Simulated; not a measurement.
**P: from a guess to a relaxed structure**

The calculation used DFT PBE, scalar-relativistic, plane waves, PAW. Cutoff 420 eV, Gaussian smearing, Γ-centred meshes. Cell and atoms relax first on a coarse mesh and then on a finer one. In between, the cell is made exact in the group found at 0.06 Å. In metals the finer mesh still leaves noise of several meV/atom or more. The steps can't lower the symmetry of their start. No spin polarisation.

A trial structure of P was built thus: 4-connected net of one element (P6_3/mmc, No. 194). Lengths were set from tabulated atomic sizes, so they are only a guess.

```
P
1.0
     6.34529    0.00000    0.00000
    -3.17265    5.49519    0.00000
     0.00000    0.00000    3.61969
P
6
Direct
  0.88326 0.44163 0.25000
  0.44163 0.88326 0.75000
  0.44163 0.55837 0.75000
  0.11674 0.55837 0.75000
  0.55837 0.44163 0.25000
  0.55837 0.11674 0.25000
```

Energies count from the standard state of P at the same level. The references include black phosphorus.

Question: Where does the relaxation end?

Answer: The symmetry stays P6_3/mmc (No. 194). The volume per atom shrinks by 2.4 %, from 21.0 to 20.5 Å³. The shortest distance goes from 2.06 Å (P–P) to 2.22 Å (P–P). The ratio c/a of the conventional cell changes by a factor of 1.69. The energy falls by about 0.75 eV/atom (the start's value is from the coarse mesh). Conventional cell: a = 5.282 Å, c = 5.099 Å. P is surrounded by 2 P at 2.22 Å and 2 P at 2.60 Å.

Space group P6_3/mmc (No. 194). a = 5.282 Å, b = 5.282 Å, c = 5.099 Å, α = 90.00°, β = 90.00°, γ = 120.00°
```
atom  site  symmetry       x       y       z
   P    6h       mm2  0.9470  0.4735  0.2500
```

Question: How does it come out in energy, and is it a metal?

Answer:

* Energy over the standard state: +0.18 eV/atom
* Gap on the 12×12×8 mesh of the 6-atom cell: 0 eV (a metal)

So it is a metastable form at best.

The last run used Gaussian smearing of 0.10 eV. The reference form of P is held partly by dispersion forces, which this level lacks. Symmetry constrained the relaxation, so the result can be a saddle point. In all, the 5 runs took 5.1 min on 1 thread of Arm Neoverse V1, on a shared host. Another cell of P relaxed alike, in R-3m, lies 140 meV/atom lower, so this cell isn't the stable form at this level.
